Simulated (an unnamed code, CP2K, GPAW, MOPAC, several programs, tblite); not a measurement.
# What each method gives for AgTlS2 (ordering on wurtzite)

AgTlS2, ordered on the wurtzite lattice (P3m1) with 4 atoms a cell, relaxed with r2SCAN in the unnamed code, was computed with several methods. The symmetry is P3m1 (No. 156, trigonal); conventional cell a = 4.193 Å, c = 6.810 Å, 25.93 Å³ an atom. Ag has 4 S at 2.49–2.63 Å; Tl has 4 S at 2.49–2.66 Å; S has 1 Ag at 2.63 Å and 3 Tl at 2.66 Å; S has 1 Tl at 2.49 Å and 3 Ag at 2.49 Å. Note: simulated data, non-magnetic, for a generated structure that need not be the stable one.

```
CELL_PARAMETERS angstrom
4.19325 0.00000 0.00000
-2.09662 3.63146 0.00000
0.00000 0.00000 6.81029
ATOMIC_POSITIONS crystal
Ag 0.33333 0.66667 0.97591
Tl 0.66667 0.33333 0.52347
S 0.33333 0.66667 0.36145
S 0.66667 0.33333 0.88917
```

Gaps and times are for a single point on this cell; volume and bulk modulus come from each method's own relaxation or energy curve at fixed shape, which is too stiff where a cell has free coordinates or axes. Times are rough, from shared hosts (Arm Neoverse N1), and each method has its own mesh and cell size. A double dagger marks a value from a curve with shape and coordinates held. PM7 (MOPAC): levels, charges or heat of formation failed a check of plausibility, so no values are given. PM7 (MOPAC), GFN1-xTB (tblite), GFN2-xTB (tblite) treat a cluster of cells at its zone centre, which samples few k points: where these miss a band edge, the gap comes out too large for that reason alone. Gaps from k meshes are read at a limited set of points (mesh, symmetry points, PBE's band edges), so each method's own least gap may be somewhat smaller. xTB and the PM methods were fitted mostly to molecules, and can miss a solid's gap by electronvolts. Minimal bases can be far off for gaps. d marks a direct gap, i an indirect one (no mark: not told apart), a dash a value that wasn't computed or didn't pass its checks.

```
                              method              kind      gap (eV)  own volume (Å³/atom)  bulk modulus (GPa)  atoms computed  processor time
light PBE (260 eV and a coarse mesh)  light plane-wave  overlap 0.29                     –                   –               4           4.8 s
                   GFN1-xTB (tblite)     tight binding             0                26.29‡                 60‡              72               –
                   GFN2-xTB (tblite)     tight binding             0                     –                   –              72               –
                      PBE/SZV (CP2K)       small basis  overlap 0.37                27.08‡                 62‡               4               –
                                 PBE         semilocal  overlap 0.31                 26.68                 47‡               4            37 s
                     PBE/DZVP (CP2K)       small basis  overlap 0.29                27.19‡                 45‡               4               –
                              r2SCAN         semilocal  overlap 0.28                 25.93                 54‡               4            92 s
              PBE/single zeta (GPAW)       small basis  overlap 0.31                     –                   –               4               –
                         PM7 (MOPAC)    semi-empirical             –                     –                   –              72               –
```

Volumes against r2SCAN's: PBE +2.9 %.

With PBE and r2SCAN the bands overlap or touch, or nearly. Semilocal functionals can close a real gap, so this doesn't show a metal; small gaps of other methods may in turn close between the points read or with spin-orbit coupling, and the solid may be a semimetal.

Spin-orbit coupling is left out; in compounds of Pb, Bi, Tl or Hg it can lower a gap by up to about 1 eV, split its edges or invert the bands.
